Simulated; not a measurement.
Below is a relaxed structure of HfSn₃Se₈. The cell was found from a structure generator's guess, not taken from experiment.

These are results of an electronic-structure code, DFT PBE, scalar-relativistic, plane waves, PAW, not measurements. Cutoff 420 eV, Γ-centred mesh, Gaussian smearing, no spin polarisation.

```
CELL_PARAMETERS angstrom
7.84342 -1.92070 0.00000
7.84342 1.92070 0.00000
-5.94506 0.00000 12.02297
ATOMIC_POSITIONS crystal
Hf 0.00000 0.00000 0.00000
Sn 0.50337 0.50337 0.75253
Sn 0.00000 0.00000 0.50000
Sn 0.49663 0.49663 0.24747
Se 0.88528 0.88528 0.10487
Se 0.38861 0.38861 0.86261
Se 0.88885 0.88885 0.61180
Se 0.38528 0.38528 0.35919
Se 0.11472 0.11472 0.89513
Se 0.61472 0.61472 0.64080
Se 0.11115 0.11115 0.38820
Se 0.61138 0.61138 0.13739
```

Formation energies are uncorrected and refer to the elements' standard structures at the same level. The references include grey tin.

Question: What space group does it have?

Answer: C2/m (No. 12), with Hf and Sn ordered on cadmium iodide sites. Conventional cell: a = 15.687 Å, b = 3.841 Å, c = 13.413 Å, β = 116.3°. Hf is surrounded by 6 Se at 2.70–2.73 Å; around Sn on a site of symmetry m lie 6 Se at 2.73–2.79 Å; around Sn on a site of symmetry 2/m lie 6 Se at 2.74–2.76 Å; Se on its first site is surrounded by 2 Sn at 2.73 Å and 1 Hf at 2.73 Å; 3 more sites not described.

Question: What is its formation energy per atom?

Answer: −0.564 eV/atom. It lies below the elements, which doesn't yet make it stable against other compounds or structures.

Question: Is it a metal?

Answer: No, the gap on the 10×10×4 mesh is 0.07 eV.

The last run used a 10×10×4 mesh (in the run's order of axes) for its 12-atom cell and Gaussian smearing of 0.01 eV. Weakly bound directions are ill-defined at this level, which has no dispersion term. Spin–orbit coupling, which can matter for Hf, is left out. The reference form of Se is held partly by dispersion forces, which this level lacks. Small gaps are read on the mesh alone, and bands can cross between its points. Symmetry constrained the relaxation, so the result can be a saddle point.

Wall times with 12 atoms in the input, where recorded: PBE single point, 9 s; PBE cell relaxation, 96 s. They ran on 4 threads of Intel Xeon 6975P-C (Granite Rapids). Launch command: `dft run input.yaml --threads 4 --pin off --max-ram 8192MiB --backend cpu --events-out ev --progress --plain --runs-dir out`. Each time covers all that its run computed. The hosts were shared, and the program was a development build.
